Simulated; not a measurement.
Theory: DFT PBE, scalar-relativistic, plane waves, PAW. Settings: cutoff 420 eV, Γ-centred meshes spaced at most about 0.3 Å⁻¹, and about 0.25 Å⁻¹ or finer for metals (2π included), Gaussian smearing. Cells run with spin keep no moment; the others have no spin polarisation.

All energies are static (0 K, no zero-point motion).

Compare these two cells of AlGeIr3, each relaxed at this level.

A.

Space group P6/mmm (No. 191). a = 5.146 Å, b = 5.146 Å, c = 5.033 Å, α = 90.00°, β = 90.00°, γ = 120.00°
| atom | site | symmetry | x | y | z |
| --- | --- | --- | --- | --- | --- |
| Al | 1a | 6/mmm | 0.0000 | 0.0000 | 0.0000 |
| Ge | 1b | 6/mmm | 0.0000 | 0.0000 | 0.5000 |
| Ir | 3g | mmm | 0.5000 | 0.0000 | 0.5000 |

B.

Space group Pm-3m (No. 221). a = 4.517 Å, b = 4.517 Å, c = 4.517 Å, α = 90.00°, β = 90.00°, γ = 90.00°
| atom | site | symmetry | x | y | z |
| --- | --- | --- | --- | --- | --- |
| Al | 1a | m-3m | 0.0000 | 0.0000 | 0.0000 |
| Ge | 1b | m-3m | 0.5000 | 0.5000 | 0.5000 |
| Ir | 3c | 4/mm.m | 0.5000 | 0.5000 | 0.0000 |

Question: Which form is favoured at zero pressure, and by what margin per atom?

Answer: B is lower, by 81 meV/atom. A has space group P6/mmm (No. 191), 23.1 Å³/atom and no gap on its mesh; B has the antiperovskite type, space group Pm-3m (No. 221), 18.4 Å³/atom and no gap. Counting Al or Ir atoms around Ge (for each partner element, those within 1.25 times its shortest distance or 1.15 times the sum of covalent radii, where it is the nearest in units of that sum or under 1.3), A has Ge 8 and B has Ge 6. The denser one is the lower, and pressure would at first widen the difference. Even the lower one lies +0.92 eV/atom against the reference forms of the elements (uncorrected), so neither is stable at this level. In A, Al has 2 Ge at 2.52 Å and 12 Ir at 3.60 Å; around Ge lie 2 Al at 2.52 Å and 6 Ir at 2.57 Å; around Ir lie 4 Ir at 2.57 Å and 2 Ge at 2.57 Å. In B, around Al lie 12 Ir at 3.19 Å; around Ge lie 6 Ir at 2.26 Å; Ir has 2 Ge at 2.26 Å, 4 Al at 3.19 Å and 8 Ir at 3.19 Å. Both come from invented guesses. The lowest form computed isn't among them: it has space group P-6m2 (No. 187), 16.2 Å³/atom and lies 1.06 eV/atom below the best shown.

These runs have no spin–orbit coupling, which can matter for Ir. Cells relaxed within their symmetry can be saddle points. Some types were kept out of the candidates beforehand, so the set may lack a known form.
